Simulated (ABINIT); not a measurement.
TbN:

```
CELL_PARAMETERS angstrom
0.00000 2.46650 2.46650
2.46650 0.00000 2.46650
2.46650 2.46650 0.00000
ATOMIC_POSITIONS crystal
Tb 0.50000 0.50000 0.50000
N 0.00000 0.00000 0.00000
```

The cell comes from a database or a generator and needn't be the stable form of this composition.

Base run:

```yaml
Program: ABINIT 10.8.3 (patched build)
Functional: LDA
Potentials_or_basis: JTH PAW LDA v2.0
Cutoff: 680 eV
k_mesh: 7 × 7 × 7
Occupations: gaussian, width 0.05 eV
Spin: collinear spin, ferromagnetic start
Starting_moments: "[6.0, 0.0] μB"
Hubbard_terms: Tb f U = 1 eV
```

Its results: band gap on the k mesh none (metal or under the smearing width); net moment 0.05 μB per cell; site moments Tb +0.13; N -0.04 μB.

Question: The run is repeated on the same cell with these changes: hubbard terms from Tb f U = 1 eV to Tb f U = 3 eV. What comes out?

Answer: Band gap on the k mesh none (metal or under the smearing width); net moment 1.29 μB per cell; site moments Tb +1.31; N -0.02 μB.

Caveats: the magnetic or orbital state may not be the lowest; spin-orbit coupling is left out, which moves the levels of the heavy elements; the moment fell far below its start of 6 μB, so a state of higher moment may lie lower in energy.

Of two timed runs behind this (LDA+U single point; inputs of 2 atoms), the shorter took 96 s of wall time and the longer 1.7 min, on one thread of Arm Neoverse V2. Launch command: `abinit run.abi > log 2>&1`. The hosts were shared with other jobs.
